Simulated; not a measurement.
## VP₂: reading a single point

```yaml
crystal:
  lattice:
    - [0.00000, 3.03176, 0.00000]
    - [2.59277, -1.51588, 5.55867]
    - [5.47776, 0.00000, -5.55867]
  atoms:
    - { symbol: P, position: [0.29700, 0.59400, 0.37920] }
    - { symbol: P, position: [0.70300, 0.40600, 0.62080] }
    - { symbol: P, position: [0.99610, 0.99220, 0.69020] }
    - { symbol: P, position: [0.00390, 0.00780, 0.30980] }
    - { symbol: P, position: [0.64970, 0.29940, 0.00960] }
    - { symbol: P, position: [0.35030, 0.70060, 0.99040] }
    - { symbol: V, position: [0.63970, 0.27940, 0.29120] }
    - { symbol: V, position: [0.36030, 0.72060, 0.70880] }
    - { symbol: V, position: [0.00000, 0.00000, 0.00000] }
```

The numbers come from plane-wave PAW DFT: r2SCAN, no spin polarisation, 500 eV, 7×7×3 Γ-centred k points, fermi-dirac occupations (width 0.1 eV). Nothing was relaxed.

(1) Where is the largest force?

(2) Give the Bader charges.

(3) Is the cell too large or too small?

(4) Metal or insulator?

(5) What is the formation energy?

Origin: a known structure type with other elements, at an estimated volume, so it need not be a known compound. Caveats: no spin polarisation, so a magnetic state may lie lower; the k mesh is coarse if the cell is a metal.

Answers

(1) The largest is on V7 (and as large on other atoms): 1.42 eV/Å, components (1.42, 0.00, 0.02). It makes 131° with the line to a nearest neighbour, P5 at 2.24 Å.

(2) Bader charges in e: V +1.08 to +1.13, P -0.60 to -0.48. In the mean V gives up most and P takes most.

(3) The pressure is 5.4 GPa (compression positive), so with the atoms held at these fractions the cell would first expand; the forces are large, so a full relaxation may end otherwise. The principal stresses -0.5, 2.5, 14.3 GPa differ, so its shape would change too.

(4) It is a metal, with about 5.7 states/eV a cell as the mean within 0.25 eV of the Fermi level, mostly V d (54 %) and P p (40 %).

(5) -0.07 eV an atom against the elements' usual phases (free molecules for gases, crystals otherwise, with no correction for O₂ or N₂), so it is bound against them; other compounds may still compete. Relaxing would lower it.

Timing: the run behind this (9 atoms in its input) needed 2.6 min of wall time on one thread (processor not recorded). The program was a development build.
